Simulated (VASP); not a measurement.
# From one sheet to two: 1T-MgI2 monolayer, part 4 of 9

Aim: relax 1T-MgI2 monolayer, place its levels against the vacuum, then find how two sheets stack and bind.

VASP 6.6.1, plane waves and PAW; the level of theory is named at each step.

So far. Step 3 (A second relaxation): The start already met the threshold, so nothing moved. Step 4 (Vacuum level and density of states): The vacuum level lies 6.73 eV above the highest filled level at the upper face; both faces agree, as the slab has next to no dipole.

## (5) The slab in a field, field -0.1

Level of this step: r2SCAN with rVV10; plane waves and PAW (Mg, I) (VASP).

A field across the slab, with the atoms held, gives the electronic response: the dipole changes linearly with the field, and the energy has a linear term from the slab's own dipole and a quadratic one from its polarisability.

File INCAR:

```
SYSTEM = MgI2
PREC = Normal
ENCUT = 350
EDIFF = 1E-06
NELM = 120
ISMEAR = 0
SIGMA = 0.03
LREAL = .FALSE.
ALGO = Normal
METAGGA = R2SCAN
LUSE_VDW = .TRUE.
IVDW_NL = 2
BPARAM = 11.95
CPARAM = 0.0093
LASPH = .TRUE.
NBANDS = 14
LORBIT = 11
LWAVE = .FALSE.
LCHARG = .FALSE.
KPAR = 4
IDIPOL = 3
LDIPOL = .TRUE.
DIPOL = 0.5 0.5 0.5
EFIELD = -0.1
```

File POSCAR:

```
MgI2
1.0
    4.1565879362      0.0000000000      0.0000000000
   -2.0782939681      3.5997107458      0.0000000000
    0.0000000000      0.0000000000     22.0000000000
Mg I
1 2
Direct
    0.0000000000      0.0000000000      0.5000000000
    0.3333333333      0.6666666667      0.4241456073
    0.6666666667      0.3333333333      0.5758543927
```

File KPOINTS:

```
Automatic mesh
0
Gamma
9 9 1
0 0 0
```

The projector-augmented-wave data sets are Mg and I (PBE family, release 64).

Started as:

```console
$ mpirun -np 4 vasp_std
```

Output:

```text
[... set-up lines as in an earlier step ...]
 entering main loop
       N       E                     dE             d eps       ncg     rms          rms(c)
Total rVV10 correction in eV:      0.6768364    24.2664470
Total rVV10 correction in eV:      0.6768364    24.2664470
Total rVV10 correction in eV:      0.6768364    24.2664470
Total rVV10 correction in eV:      0.6768364    24.2664470
DAV:   1     0.456818798108E+02    0.45682E+02   -0.36741E+03   336   0.565E+02
DAV:   2    -0.467249084603E+02   -0.92407E+02   -0.85002E+02   544   0.116E+02
DAV:   3    -0.582936094783E+02   -0.11569E+02   -0.11489E+02   444   0.502E+01
DAV:   4    -0.586530795291E+02   -0.35947E+00   -0.35932E+00   444   0.110E+01
DAV:   5    -0.586639381362E+02   -0.10859E-01   -0.10856E-01   476   0.224E+00    0.440E+00
Total rVV10 correction in eV:      0.6842501    24.2667367
Total rVV10 correction in eV:      0.6842501    24.2667367
Total rVV10 correction in eV:      0.6842501    24.2667367
Total rVV10 correction in eV:      0.6842501    24.2667367
DAV:   6    -0.561862553741E+02    0.24777E+01   -0.58975E-01   462   0.525E+00    0.370E+00
Total rVV10 correction in eV:      0.6968581    24.2667528
Total rVV10 correction in eV:      0.6968581    24.2667528
Total rVV10 correction in eV:      0.6968581    24.2667528
Total rVV10 correction in eV:      0.6968581    24.2667528
DAV:   7    -0.562012305120E+02   -0.14975E-01   -0.22262E-01   450   0.279E+00    0.682E-01
Total rVV10 correction in eV:      0.6951007    24.2666509
Total rVV10 correction in eV:      0.6951007    24.2666509
Total rVV10 correction in eV:      0.6951007    24.2666509
Total rVV10 correction in eV:      0.6951007    24.2666509
DAV:   8    -0.561983367837E+02    0.28937E-02   -0.17551E-02   372   0.856E-01    0.638E-01
Total rVV10 correction in eV:      0.6951515    24.2666535
Total rVV10 correction in eV:      0.6951515    24.2666535
Total rVV10 correction in eV:      0.6951515    24.2666535
Total rVV10 correction in eV:      0.6951515    24.2666535
DAV:   9    -0.561985954314E+02   -0.25865E-03   -0.11920E-03   438   0.217E-01    0.576E-01
Total rVV10 correction in eV:      0.6955611    24.2666187
Total rVV10 correction in eV:      0.6955611    24.2666187
Total rVV10 correction in eV:      0.6955611    24.2666187
Total rVV10 correction in eV:      0.6955611    24.2666187
DAV:  10    -0.561989594308E+02   -0.36400E-03   -0.10581E-04   378   0.107E-01    0.442E-01
Total rVV10 correction in eV:      0.6965948    24.2665530
Total rVV10 correction in eV:      0.6965948    24.2665530
Total rVV10 correction in eV:      0.6965948    24.2665530
Total rVV10 correction in eV:      0.6965948    24.2665530
DAV:  11    -0.561993119415E+02   -0.35251E-03   -0.55275E-04   390   0.201E-01    0.213E-01
Total rVV10 correction in eV:      0.6965860    24.2665307
Total rVV10 correction in eV:      0.6965860    24.2665307
Total rVV10 correction in eV:      0.6965860    24.2665307
Total rVV10 correction in eV:      0.6965860    24.2665307
DAV:  12    -0.561992723063E+02    0.39635E-04   -0.44874E-05   414   0.632E-02    0.200E-01
Total rVV10 correction in eV:      0.6966095    24.2665190
Total rVV10 correction in eV:      0.6966095    24.2665190
Total rVV10 correction in eV:      0.6966095    24.2665190
Total rVV10 correction in eV:      0.6966095    24.2665190
DAV:  13    -0.561992667054E+02    0.56008E-05   -0.15773E-05   438   0.233E-02    0.183E-01
Total rVV10 correction in eV:      0.6966784    24.2664803
Total rVV10 correction in eV:      0.6966784    24.2664803
Total rVV10 correction in eV:      0.6966784    24.2664803
Total rVV10 correction in eV:      0.6966784    24.2664803
DAV:  14    -0.561992828675E+02   -0.16162E-04   -0.49191E-05   408   0.413E-02    0.115E-01
Total rVV10 correction in eV:      0.6966845    24.2664637
Total rVV10 correction in eV:      0.6966845    24.2664637
Total rVV10 correction in eV:      0.6966845    24.2664637
Total rVV10 correction in eV:      0.6966845    24.2664637
DAV:  15    -0.561992938381E+02   -0.10971E-04   -0.29999E-05   490   0.325E-02    0.741E-02
Total rVV10 correction in eV:      0.6966803    24.2664636
Total rVV10 correction in eV:      0.6966803    24.2664636
Total rVV10 correction in eV:      0.6966803    24.2664636
Total rVV10 correction in eV:      0.6966803    24.2664636
DAV:  16    -0.561992937628E+02    0.75236E-07   -0.24184E-06   382   0.123E-02
Total rVV10 correction in eV:      0.6966089    24.2664434
Total rVV10 correction in eV:      0.6966089    24.2664434
Total rVV10 correction in eV:      0.6966089    24.2664434
Total rVV10 correction in eV:      0.6966089    24.2664434
Total rVV10 correction in eV:      0.6967156    24.2664589
Total rVV10 correction in eV:      0.6967156    24.2664589
Total rVV10 correction in eV:      0.6967156    24.2664589
Total rVV10 correction in eV:      0.6967156    24.2664589
   1 F= -.56199294E+02 E0= -.56199294E+02  d E =-.936892E-22
```

It took 89 s on 4 MPI ranks of AMD EPYC 7R43, shared host; peak memory 1.4 GiB.

Parts of OUTCAR (step 5):

```text
   NELECT =      16.0000    total number of electrons

 dipolmoment           0.000000      0.000000     -0.041002 electrons x Angstroem

 E-fermi :  -3.8424

 k-point     1 :       0.0000    0.0000    0.0000
  band No.  band energies     occupation
    ...
      4      -4.7099      2.00000
      5      -4.3425      2.00000
      6      -4.3425      2.00000
      7      -4.0390      2.00000
      8      -4.0390      2.00000
      9       0.8214      0.00000
     10       1.5553      0.00000
     11       2.0479      0.00000
     12       2.7463      0.00000
     13       2.9466      0.00000
    ...

  Total       -0.0764171     -0.0764171     -0.0691946      0.0000000      0.0000000      0.0000000
  in kB       -0.3719408     -0.3719408     -0.3367871      0.0000000      0.0000000      0.0000000
  external PRESSURE =      -0.3602229 kB  Pullay stress =       0.0000000 kB

 POSITION                                       TOTAL-FORCE (eV/Angst)
 -----------------------------------------------------------------------------------
      0.00000      0.00000     11.00000        -0.000000     -0.000000      0.042400
     -0.00000      2.39981      9.33120         0.000000      0.000000     -0.016973
      2.07829      1.19990     12.66880         0.000000      0.000000     -0.025427
 -----------------------------------------------------------------------------------
    total drift:                               -0.000008      0.000005      0.014275

  FREE ENERGIE OF THE ION-ELECTRON SYSTEM (eV)
  ---------------------------------------------------
  free  energy   TOTEN  =       -56.1992937628 eV

  energy  without entropy=      -56.1992937628  energy(sigma->0) =      -56.19929376

 vacuum level on the upper side and lower side of the slab         3.511         1.536

[... 8 parts as in an earlier step ...]

[... 9 further parts left out ...]
```

Numbers from this step:

```
electronic steps               : 16
free energy (TOTEN)            : -56.1993 eV
Fermi energy                   : -3.842 eV
dipole moment                  : 0, 0, -0.04100 e·Å
gap on the k-mesh              : 4.287 eV
least direct gap on the k-mesh : 4.739 eV
```

VASP counts the dipole in electrons times Å, so a positive number points the physical dipole along −c. A positive EFIELD is likewise a physical field along −c.

Energy at zero smearing: -56.19929 eV.

## (6) The slab in a field, field 0.1

INCAR: that of step 5 with these lines changed.

```diff
@@ -23,2 +23,2 @@
 DIPOL = 0.5 0.5 0.5
-EFIELD = -0.1
+EFIELD = 0.1
```

POSCAR is that of step 5.

KPOINTS is that of step 5.

Started as:

```console
$ mpirun -np 4 vasp_std
```

Output:

```text
[... set-up lines as in an earlier step ...]
 entering main loop
       N       E                     dE             d eps       ncg     rms          rms(c)
Total rVV10 correction in eV:      0.6768364    24.2664470
Total rVV10 correction in eV:      0.6768364    24.2664470
Total rVV10 correction in eV:      0.6768364    24.2664470
Total rVV10 correction in eV:      0.6768364    24.2664470
DAV:   1     0.457233601107E+02    0.45723E+02   -0.36750E+03   336   0.565E+02
DAV:   2    -0.470790747225E+02   -0.92802E+02   -0.85419E+02   574   0.116E+02
DAV:   3    -0.583178277555E+02   -0.11239E+02   -0.11142E+02   456   0.493E+01
DAV:   4    -0.586543411127E+02   -0.33651E+00   -0.33635E+00   450   0.107E+01
DAV:   5    -0.586640014527E+02   -0.96603E-02   -0.96602E-02   496   0.213E+00    0.438E+00
Total rVV10 correction in eV:      0.6842506    24.2667363
Total rVV10 correction in eV:      0.6842506    24.2667363
Total rVV10 correction in eV:      0.6842506    24.2667363
Total rVV10 correction in eV:      0.6842506    24.2667363
[...]
Total rVV10 correction in eV:      0.6966924    24.2664832
DAV:  14    -0.561992933491E+02   -0.10783E-04   -0.46716E-05   426   0.403E-02    0.136E-01
Total rVV10 correction in eV:      0.6966995    24.2664653
Total rVV10 correction in eV:      0.6966995    24.2664653
Total rVV10 correction in eV:      0.6966995    24.2664653
Total rVV10 correction in eV:      0.6966995    24.2664653
DAV:  15    -0.561993000247E+02   -0.66756E-05   -0.34472E-05   476   0.347E-02    0.902E-02
Total rVV10 correction in eV:      0.6966950    24.2664644
Total rVV10 correction in eV:      0.6966950    24.2664644
Total rVV10 correction in eV:      0.6966950    24.2664644
Total rVV10 correction in eV:      0.6966950    24.2664644
DAV:  16    -0.561992995464E+02    0.47833E-06   -0.31944E-06   414   0.133E-02
Total rVV10 correction in eV:      0.6965952    24.2664434
Total rVV10 correction in eV:      0.6965952    24.2664434
Total rVV10 correction in eV:      0.6965952    24.2664434
Total rVV10 correction in eV:      0.6965952    24.2664434
Total rVV10 correction in eV:      0.6967280    24.2664610
Total rVV10 correction in eV:      0.6967280    24.2664610
Total rVV10 correction in eV:      0.6967280    24.2664610
Total rVV10 correction in eV:      0.6967280    24.2664610
   1 F= -.56199300E+02 E0= -.56199300E+02  d E =-.149069E-21
```

It took 88 s on 4 MPI ranks; peak memory 1.4 GiB; 5.8 min of CPU time.

From OUTCAR (step 6):

```text
  Total       -0.0862710     -0.0862710     -0.0778521     -0.0000000      0.0000000      0.0000000
  in kB       -0.4199023     -0.4199023     -0.3789253     -0.0000000      0.0000000      0.0000000
  external PRESSURE =      -0.4062433 kB  Pullay stress =       0.0000000 kB

 POSITION                                       TOTAL-FORCE (eV/Angst)
 -----------------------------------------------------------------------------------
      0.00000      0.00000     11.00000         0.000000     -0.000000     -0.041808
     -0.00000      2.39981      9.33120        -0.000000      0.000000      0.025385
      2.07829      1.19990     12.66880        -0.000000      0.000000      0.016423
 -----------------------------------------------------------------------------------
    total drift:                                0.000008     -0.000004     -0.016724

  FREE ENERGIE OF THE ION-ELECTRON SYSTEM (eV)
  ---------------------------------------------------
  free  energy   TOTEN  =       -56.1992995464 eV

  energy  without entropy=      -56.1992995464  energy(sigma->0) =      -56.19929955

[... 2 parts as in an earlier step ...]

[... 1 further part left out ...]
[key lines of the parts left out:]
E-fermi :  -3.8429
```

Numbers from this step:

| Item | Value |
| --- | --- |
| Fermi energy | -3.843 eV |
| dipole moment | 0, 0, 0.04090 e·Å |
| least direct gap on the k-mesh | 4.738 eV |

Energy at zero smearing: -56.19930 eV.

(Part 4 of 9 ends here.)

[Lines on the potential files, build, host, timing and source positions are cut from VASP's logs without a mark.]

[Logs are printed without paths, hosts, clocks, repeated set-up lines and the standing remarks that a program may print on its own settings, such as how far it seeks lower states.]

[Hosts, paths, dates, database ids (printed as entryN), source tags and the programs' standing remarks are cut or masked in the printed files.]

[Runs that stopped without an error message from VASP are left out.]

[In band tables of VASP the shares of atoms and orbitals are scaled to a sum of 1 inside the atoms' spheres.]
